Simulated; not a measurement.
# Relaxing Ca2Sb

The calculation used DFT PBE, scalar-relativistic, plane waves, PAW.

The start puts Ca2Sb on the MoSi2 (C11b) structure type (I4/mmm, No. 139), with Sb in place of Mo, Ca in place of Si, at a guessed volume.

Input of the last, converged step (default PAW datasets):

```yaml
crystal:
  lattice:
    - [-2.0449043894, 2.0449043894, 5.8859052442]
    - [2.0449043894, -2.0449043894, 5.8859052442]
    - [2.0449043894, 2.0449043894, -5.8859052442]
  atoms:
    - { symbol: Ca, position: [0.6354287238, 0.6354287238, 0.0] }
    - { symbol: Ca, position: [0.3645712762, 0.3645712762, 0.0] }
    - { symbol: Sb, position: [0.0, 0.0, 0.0] }
basis:
  ecutwfc: 420
kpoints:
  mp_grid: { grid: [16, 16, 16] }
hamiltonian:
  xc: pbe
scf:
  occupations: { method: gaussian, width: 0.1 }
output:
  forces: true
  stress: true
  eigenvalues: true
relax:
  adjacent_minimum: "off"
  f_tol: 0.01
  max_steps: 80
  cell: { stress_tol: 0.05 }
```

Launched as:

```bash
dft run input.yaml --threads 1 --pin off --max-ram 2560MiB --backend cpu --events-out ev --progress --plain --runs-dir out
```

It took 2.8 min on 1 thread of AMD EPYC 7R43 64-Core Processor (Zen 3) (shared host), peak memory 0.86 GiB.

End of the output:

```
SCF converged after 5 iterations
Free energy (F): -10120.042297 eV
Harris-Foulkes:  -10120.042297 eV  (|F-HF|=1.46e-11)
Internal energy: -10120.033505 eV  (E = F + TS)
E sigma→0 (E₀):  -10120.037901 eV
Entropy (-TS):   -0.008791 eV (-2.930 meV/atom)
Fermi energy:    7.410000 eV
--- Per-component energies (eV) ---
  E_band       = -489.867391
  E_kinetic    = 762.859499
  E_local      = -3428.892607  (includes V_loc(G=0)·N_el)
  E_nonlocal   = 490.251146
  E_hartree    = 1375.090958
  E_xc         = -412.654044
  E_vxc        = -438.365997  (∫ρ·V_xc dr)
  E_paw        = -6293.267471  (= ΣΔE_a)
  E_vpaw       = -625.901265  (= ΣTr[D̂ρ^β])
  E_aug_tail   = -0.000014  (compensation charges beyond the density's cutoff)
  E_ewald      = -2613.420973
  E_smearing   = -0.008791  (= −TS)
  E_closure    = 0.000000  (closes the sum)
  Σ components = -10120.042297   (vs F -10120.042297, Δ=0.00e0)
--- Forces (eV/Å), atoms counted from 1 ---
  atom   1  Ca     0.00000000     0.00000000     0.00572722
  atom   2  Ca     0.00000000     0.00000000    -0.00572722
  atom   3  Sb     0.00000000     0.00000000     0.00000000
  max |Σ_I F_I| component: 1.56e-17 eV/Å
--- Stress (GPa, compression-positive) ---
       -0.010187       0.000000       0.000000
        0.000000      -0.010187       0.000000
        0.000000       0.000000       0.012018
  P = ⅓ Tr σ = -0.0028 GPa (-0.028 kbar)
--- Relaxed structure (2 steps of the walk, 2 accepted, 1 SCFs on fresh bases) ---
  F+E_penalty+E_count = -10120.04229655 eV   max|allowed force component| = 5.727e-3 eV/Å   (the final SCF, on the basis selected at the relaxed cell)
  cell:  # Å, volume = 98.7470 Å³
    - [-2.047561, 2.047561, 5.888304]
    - [2.047561, -2.047561, 5.888304]
    - [2.047561, 2.047561, -5.888304]
  atoms:
    - { symbol: Ca, position: [0.635119, 0.635119, 0.000000] }
    - { symbol: Ca, position: [0.364881, 0.364881, 0.000000] }
    - { symbol: Sb, position: [0.000000, 0.000000, 0.000000] }
```

Absolute energies hang on the potentials; compare differences alone.

The result has space group I4/mmm (No. 139). Ca has 1 Ca at 3.18 Å and 4 Sb at 3.30 Å; Sb is coordinated by 8 Ca at 3.30 Å, 4 Sb at 4.10 Å and 2 Ca at 4.30 Å.

Against the elements it lies at -0.61 eV/atom. The zero of energy is the elements' standard structures at the same level; no fitted shifts are applied.

For metals, differences of a few meV/atom aren't resolved. Spin–orbit coupling is left out.

A structure relaxed within its symmetry needn't be a true minimum.